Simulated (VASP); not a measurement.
# KCdCl3 in VASP: one cell, several levels of theory, part 2 of 2

The system is KCdCl3 built on the cubic perovskite prototype, a generated structure that needn't be the ground state.

VASP 6.6.1, plane waves, PAW. Earlier steps stand in the parts before.

## 3. Single point with r2SCAN

INCAR

```
ENCUT = 520.000000
SIGMA = 0.010000
EDIFF = 1.00e-07
ALGO = Normal
METAGGA = R2SCAN
PREC = Accurate
IBRION = -1
ISIF = 2
ISMEAR = 0
NBANDS = 29
NELM = 120
NSW = 0
LASPH = .TRUE.
LCHARG = .FALSE.
LWAVE = .FALSE.
LREAL = .FALSE.
```

KPOINTS

```
KPOINTS created by Atomic Simulation Environment
0
Gamma
6 6 6
0 0 0
```

KPOINTS_OPT

```
special points
4
Reciprocal
0.0000000000 0.0000000000 0.0000000000 1
0.0000000000 0.5000000000 0.0000000000 1
0.5000000000 0.5000000000 0.0000000000 1
0.5000000000 0.5000000000 0.5000000000 1
```

POSCAR

```
K  Cd Cl
 1.0000000000000000
     4.9832723677999997    0.0000000000000000    0.0000000000000000
     0.0000000000000000    4.9832723677999997    0.0000000000000000
     0.0000000000000000    0.0000000000000000    4.9832723677999997
 K   Cd  Cl
   1   1   3
Cartesian
  0.0000000000000000  0.0000000000000000  0.0000000000000000
  2.4916361838999999  2.4916361838999999  2.4916361838999999
  2.4916361838999999  2.4916361838999999  0.0000000000000000
  2.4916361838999999  0.0000000000000000  2.4916361838999999
  0.0000000000000000  2.4916361838999999  2.4916361838999999
```

On the command line:

```
mpirun -np 1 vasp_std
```

Standard output, without the iteration lines:

```text
POSCAR found type information on POSCAR K CdCl
 POSCAR found :  3 types and       5 ions
 -----------------------------------------------------------------------------
|                                                                             |
|                                                                             |
|     You enforced a specific xc type in the INCAR file but a different       |
|     I HOPE YOU KNOW WHAT YOU ARE DOING!                                     |
|                                                                             |
 -----------------------------------------------------------------------------

 LDA part: xc-table for (None), standard interpolation
 POSCAR, INCAR and KPOINTS ok, starting setup
 FFT: planning ... GRIDC
 FFT: planning ... GRID_SOFT
 FFT: planning ... GRID
 WAVECAR not read
 entering main loop
 Start KPOINTS_OPT (optional k-point list driver)
k-point batch [1-4\4]
```

OSZICAR:

```text
N       E                     dE             d eps       ncg     rms          rms(c)
DAV:   1     0.281071341228E+03    0.28107E+03   -0.20629E+04  1160   0.136E+03
DAV:   2    -0.406688086890E+02   -0.32174E+03   -0.31174E+03  1430   0.332E+02
DAV:   3    -0.630273683505E+02   -0.22359E+02   -0.22280E+02  1451   0.857E+01
DAV:   4    -0.636969618118E+02   -0.66959E+00   -0.66816E+00  2052   0.123E+01
DAV:   5    -0.637005882910E+02   -0.36265E-02   -0.36261E-02  1499   0.953E-01    0.119E+01
DAV:   6    -0.523909245148E+02    0.11310E+02   -0.54761E+00  1529   0.276E+01    0.120E+01
DAV:   7    -0.523347130109E+02    0.56212E-01   -0.71621E-01  1438   0.565E+00    0.747E+00
DAV:   8    -0.523512714082E+02   -0.16558E-01   -0.14290E-01  1469   0.269E+00    0.145E+00
DAV:   9    -0.523572058479E+02   -0.59344E-02   -0.11167E-02  1435   0.805E-01    0.234E-01
DAV:  10    -0.523574185311E+02   -0.21268E-03   -0.24681E-03  1432   0.336E-01    0.899E-02
DAV:  11    -0.523575158377E+02   -0.97307E-04   -0.10517E-04  1518   0.791E-02    0.462E-02
DAV:  12    -0.523575820461E+02   -0.66208E-04   -0.10066E-04  1335   0.793E-02    0.107E-02
DAV:  13    -0.523575805061E+02    0.15400E-05   -0.30265E-06  1598   0.142E-02    0.306E-03
DAV:  14    -0.523575804984E+02    0.77143E-08   -0.25109E-07  1262   0.401E-03
   1 F= -.52357580E+02 E0= -.52357580E+02  d E =-.163164E-11
       N       E                     dE             ncg
DAV:   1     0.244649159142E+04   -0.32095E+04      232
DAV:   2     0.116884384727E+04   -0.12776E+04      284
DAV:   3     0.108627449700E+04   -0.82569E+02      288
DAV:   4     0.108386566490E+04   -0.24088E+01      403
DAV:   5     0.108383513685E+04   -0.30528E-01      296
DAV:   6     0.108383475347E+04   -0.38338E-03      347
DAV:   7     0.108383474503E+04   -0.84401E-05      328
DAV:   8     0.108383474480E+04   -0.23528E-06      342
DAV:   9     0.108383474480E+04   -0.33101E-08      224
```

Parts of OUTCAR:

```text
k-points           NKPTS =     20   k-points in BZ     NKDIM =     20   number of bands    NBANDS=     29

   NELECT =      42.0000    total number of electrons

   dimension x,y,z NGX =    40 NGY =   40 NGZ =   40
   dimension x,y,z NGXF=    80 NGYF=   80 NGZF=   80

  energy-cutoff  :      520.00
  volume of cell :      123.75
      direct lattice vectors                 reciprocal lattice vectors
     4.983272368  0.000000000  0.000000000     0.200671351  0.000000000  0.000000000
     0.000000000  4.983272368  0.000000000     0.000000000  0.200671351  0.000000000
     0.000000000  0.000000000  4.983272368     0.000000000  0.000000000  0.200671351

 k-points in reciprocal lattice and weights: KPOINTS created by Atomic Simulation Env
   0.00000000  0.00000000  0.00000000       0.005
   0.16666667  0.00000000  0.00000000       0.028
   0.33333333  0.00000000  0.00000000       0.028
   0.50000000  0.00000000  0.00000000       0.014
   0.16666667  0.16666667  0.00000000       0.056
   0.33333333  0.16666667  0.00000000       0.111
   0.50000000  0.16666667  0.00000000       0.056
   0.33333333  0.33333333  0.00000000       0.056
[... 12 more k-points ...]

 E-fermi :   0.2906

 k-point     1 :       0.0000    0.0000    0.0000
  band No.  band energies     occupation
      1     -29.4694      2.00000
      2     -14.8554      2.00000
      3     -14.1012      2.00000
      4     -14.1012      2.00000
      5     -12.1757      2.00000
      6     -12.1757      2.00000
      7     -12.1757      2.00000
      8      -6.7024      2.00000
      9      -6.7024      2.00000
     10      -6.7024      2.00000
     11      -6.2721      2.00000
     12      -6.2721      2.00000
     13      -3.5794      2.00000
     14      -3.5794      2.00000
     15      -3.5794      2.00000
     16      -1.2279      2.00000
     17      -1.2279      2.00000
     18      -1.2279      2.00000
     19      -0.9633      2.00000
     20      -0.9633      2.00000
     21      -0.9633      2.00000
     22       2.9785      0.00000
     23       5.6763      0.00000
     24       7.2196      0.00000
     25       7.2196      0.00000
     26       8.4154      0.00000
     27       8.4154      0.00000
     28       8.4154      0.00000
     29      11.9695      0.00000

 k-point     2 :       0.1667    0.0000    0.0000
  band No.  band energies     occupation
      1     -29.4693      2.00000
      2     -14.8079      2.00000
      3     -14.1161      2.00000
      4     -14.0992      2.00000
      5     -12.1746      2.00000
      6     -12.1746      2.00000
      7     -12.1643      2.00000
      8      -6.7219      2.00000
      9      -6.7219      2.00000
     10      -6.7021      2.00000
     11      -6.6327      2.00000
     12      -6.2718      2.00000
     13      -3.5215      2.00000
     14      -3.5215      2.00000
     15      -3.2608      2.00000
     16      -1.2879      2.00000
     17      -1.2509      2.00000
     18      -1.2509      2.00000
     19      -1.1959      2.00000
     20      -1.0007      2.00000
     21      -1.0007      2.00000
     22       3.5406      0.00000
     23       6.0228      0.00000
     24       7.4159      0.00000
     25       7.5290      0.00000
     26       8.5324      0.00000
     27       8.6590      0.00000
     28       8.6590      0.00000
     29      11.5727      0.00000

 k-point     3 :       0.3333    0.0000    0.0000
  band No.  band energies     occupation
      1     -29.4689      2.00000
      2     -14.7056      2.00000
      3     -14.1494      2.00000
      4     -14.0951      2.00000
      5     -12.1723      2.00000
      6     -12.1723      2.00000
      7     -12.1424      2.00000
      8      -7.2043      2.00000
      9      -6.7597      2.00000
     10      -6.7597      2.00000
     11      -6.7014      2.00000
     12      -6.2712      2.00000
     13      -3.4014      2.00000
     14      -3.4014      2.00000
     15      -2.7086      2.00000
     16      -1.6731      2.00000
     17      -1.4026      2.00000
     18      -1.3049      2.00000
     19      -1.3049      2.00000
     20      -1.0719      2.00000
     21      -1.0719      2.00000
     22       4.9023      0.00000
     23       6.8863      0.00000
     24       7.8349      0.00000
     25       8.2491      0.00000
     26       8.8474      0.00000
     27       9.3402      0.00000
     28       9.3402      0.00000
     29      10.8197      0.00000

 k-point     4 :       0.5000    0.0000    0.0000
  band No.  band energies     occupation
      1     -29.4688      2.00000
      2     -14.6494      2.00000
      3     -14.1690      2.00000
      4     -14.0931      2.00000
      5     -12.1712      2.00000
      6     -12.1712      2.00000
      7     -12.1320      2.00000
      8      -7.4483      2.00000
      9      -6.7780      2.00000
     10      -6.7780      2.00000
     11      -6.7011      2.00000
     12      -6.2709      2.00000
     13      -3.3387      2.00000
     14      -3.3387      2.00000
     15      -2.2676      2.00000
     16      -2.1015      2.00000
     17      -1.4577      2.00000
     18      -1.3376      2.00000
     19      -1.3376      2.00000
     20      -1.1047      2.00000
     21      -1.1047      2.00000
     22       5.9258      0.00000
     23       7.6815      0.00000
     24       7.8164      0.00000
     25       8.6943      0.00000
     26       9.1026      0.00000
     27       9.9433      0.00000
     28      10.1322      0.00000
     29      10.1322      0.00000

 k-point     5 :       0.1667    0.1667    0.0000
  band No.  band energies     occupation
      1     -29.4691      2.00000
      2     -14.7589      2.00000
      3     -14.1218      2.00000
      4     -14.1051      2.00000
      5     -12.1735      2.00000
      6     -12.1700      2.00000
      7     -12.1600      2.00000
      8      -6.7514      2.00000
      9      -6.7434      2.00000
     10      -6.7219      2.00000
     11      -6.7216      2.00000
     12      -6.4793      2.00000
     13      -3.6478      2.00000
     14      -3.4597      2.00000
     15      -2.8039      2.00000
     16      -1.5772      2.00000
     17      -1.3505      2.00000
     18      -1.2705      2.00000
     19      -1.1752      2.00000
     20      -1.0441      2.00000
     21      -0.8098      2.00000
     22       3.9818      0.00000
     23       6.3358      0.00000
     24       7.6720      0.00000
     25       7.7223      0.00000
     26       8.7050      0.00000
     27       8.8173      0.00000
     28       8.8955      0.00000
     29      11.2248      0.00000

 k-point     6 :       0.3333    0.1667    0.0000
  band No.  band energies     occupation
      1     -29.4688      2.00000
      2     -14.6518      2.00000
      3     -14.1515      2.00000
      4     -14.1035      2.00000
      5     -12.1712      2.00000
      6     -12.1674      2.00000
      7     -12.1455      2.00000
      8      -7.2289      2.00000
      9      -6.7843      2.00000
     10      -6.7599      2.00000
     11      -6.7214      2.00000
     12      -6.5466      2.00000
     13      -3.6363      2.00000
     14      -3.3304      2.00000
     15      -2.2647      2.00000
     16      -1.8973      2.00000
     17      -1.5251      2.00000
     18      -1.3186      2.00000
     19      -1.1285      2.00000
     20      -1.0968      2.00000
     21      -0.7666      2.00000
     22       5.1768      0.00000
     23       7.1334      0.00000
     24       8.0976      0.00000
     25       8.3718      0.00000
     26       9.0052      0.00000
     27       9.4255      0.00000
     28       9.4490      0.00000
     29      10.7321      0.00000

 k-point     7 :       0.5000    0.1667    0.0000
  band No.  band energies     occupation
      1     -29.4686      2.00000
      2     -14.5917      2.00000
      3     -14.1721      2.00000
      4     -14.1016      2.00000
      5     -12.1700      2.00000
      6     -12.1668      2.00000
      7     -12.1379      2.00000
      8      -7.4619      2.00000
      9      -6.8040      2.00000
     10      -6.7783      2.00000
     11      -6.7213      2.00000
     12      -6.5523      2.00000
     13      -3.6042      2.00000
     14      -3.2621      2.00000
     15      -2.1665      2.00000
     16      -1.8637      2.00000
     17      -1.6525      2.00000
     18      -1.3499      2.00000
     19      -1.1673      2.00000
     20      -0.9887      2.00000
     21      -0.8642      2.00000
     22       6.1625      0.00000
     23       7.9119      0.00000
     24       8.0812      0.00000
     25       8.8368      0.00000
     26       9.2256      0.00000
     27       9.4964      0.00000
     28       9.9579      0.00000
     29      10.0708      0.00000

[... the tables of k-points 8 to 20 left out ...]

  Total        4.7368599      4.7368599      4.7368599     -0.0000000     -0.0000000     -0.0000000
  in kB       61.3277810     61.3277810     61.3277810     -0.0000000     -0.0000000     -0.0000000
  external PRESSURE =      61.3277810 kB  Pullay stress =       0.0000000 kB

 POSITION                                       TOTAL-FORCE (eV/Angst)
 -----------------------------------------------------------------------------------
      0.00000      0.00000      0.00000         0.000000      0.000000      0.000000
      2.49164      2.49164      2.49164         0.000000      0.000000      0.000000
      2.49164      2.49164      0.00000         0.000000      0.000000      0.000000
      2.49164      0.00000      2.49164         0.000000      0.000000      0.000000
      0.00000      2.49164      2.49164         0.000000      0.000000      0.000000
 -----------------------------------------------------------------------------------
    total drift:                                0.000000      0.000000     -0.000000

  FREE ENERGIE OF THE ION-ELECTRON SYSTEM (eV)
  ---------------------------------------------------
  free  energy   TOTEN  =       -52.3575804984 eV

  energy  without entropy=      -52.3575804984  energy(sigma->0) =      -52.35758050
```

Run time: 2.9 min. Hardware: 1 MPI rank of Intel Xeon Platinum 8488C, shared host; peak memory 0.3 GiB.

The levels at the points of KPOINTS_OPT are read from vasprun.xml.

Levels at the named points, in eV from the top of band v (v: the last filled band by count, c: the next):

| point | v−1 | v | c | c+1 |
| --- | --- | --- | --- | --- |
| Γ | -1.21 | -1.21 | 2.73 | 5.43 |
| X | -1.35 | -1.35 | 5.68 | 7.43 |
| M | -0.71 | -0.01 | 7.82 | 8.19 |
| R | 0.00 | 0.00 | 6.69 | 6.79 |

The r2SCAN gap is 2.73 eV and indirect (R to Γ), with 3.94 eV as the least direct one. Pressure: 6.13 GPa; the forces vanish within 0.01 eV/Å.

## 4. What came out

The summary covers parts 1 to 2.

```
 level  gap (eV)  pressure (GPa)
   PBE      2.03            7.34
r2SCAN      2.73            6.13
```

What this shows: The gap spans 2.03 eV (PBE) to 2.73 eV (r2SCAN). At this one volume the pressure spans 6.1 GPa (r2SCAN) to 7.3 GPa (PBE): PBE wants the largest cell and r2SCAN the smallest.
